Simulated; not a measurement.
Method: DFT PBE, scalar-relativistic, plane waves, PAW. Settings: cutoff 420 eV, Γ-centred meshes spaced at most about 0.3 Å⁻¹ (2π included), Gaussian smearing. No spin polarisation.

Formation energies are uncorrected and refer to the elements' standard structures at the same level (O₂ as a molecule).

All energies are static (0 K, no zero-point motion). Only the structures computed here compete, so a lower one can exist. Kohn–Sham gaps at this level usually fall short of measured ones.

A search for Be3CdO4 gave 7 distinct relaxed structures. Coordination counts O atoms around Be and Cd (those within 1.25 times the shortest such distance or 1.15 times the sum of covalent radii; the shortest distance is added where it is long for a bond; a slash parts the counts of unlike sites). Cells relaxed within their symmetry can be saddle points.

Question: Which structure of Be3CdO4 came out lowest?

Answer: The one with space group Ama2 (No. 40), reached from: a relaxed cell, shaken at random and relaxed again. It has a = 8.657 Å, b = 7.914 Å, c = 4.524 Å, 9.7 Å³/atom, a gap of 2.03 eV on the mesh. Around Be on a site of symmetry 2 lie 3 O at 1.54–1.56 Å; around Be on a site of symmetry 1 lie 4 O at 1.62–1.69 Å; Cd has 4 O at 2.31–2.43 Å and 2 O at 2.58 Å; O on a site of symmetry 1 has 3 Be at 1.56–1.67 Å and 1 Cd at 2.31 Å; 2 more sites not described. Its energy over the elements is −2.198 eV/atom. A negative formation energy is needed for stability but isn't enough: competing phases decide. An observed structure of this formula, if there is one, may be missing.

```
CELL_PARAMETERS angstrom
8.65725 0.00000 0.00000
0.00000 3.95692 2.26186
0.00000 -3.95692 2.26186
ATOMIC_POSITIONS crystal
Be 0.50000 0.02761 0.02761
Be 0.57177 0.32903 0.66218
Be 0.42823 0.66218 0.32903
Be 0.00000 0.02761 0.02761
Be 0.07177 0.66218 0.32903
Be 0.92823 0.32903 0.66218
Cd 0.75000 0.66039 0.36502
Cd 0.25000 0.36502 0.66039
O 0.54133 0.36305 0.03158
O 0.45867 0.03158 0.36305
O 0.50000 0.68680 0.68680
O 0.95867 0.36305 0.03158
O 0.04133 0.03158 0.36305
O 0.00000 0.68680 0.68680
O 0.75000 0.23667 0.53708
O 0.25000 0.53708 0.23667
```

Question: How much higher is the P-4m2 structure with 8.9 Å³/atom and coordination Be 4, Cd 4 (reached from: a cell proposed by chemical analogy)?

Answer: 51 meV/atom. Its gap on the mesh is 1.80 eV.

Question: How much higher is the P-62c structure with 10.0 Å³/atom and coordination Be 3/4, Cd 9 from 2.6 Å (reached from: a cell proposed by chemical analogy)?

Answer: 55 meV/atom. Its gap on the mesh is 0.56 eV.

Some structure types and database cells were kept out of the candidates from the start, so a known form may be missing.
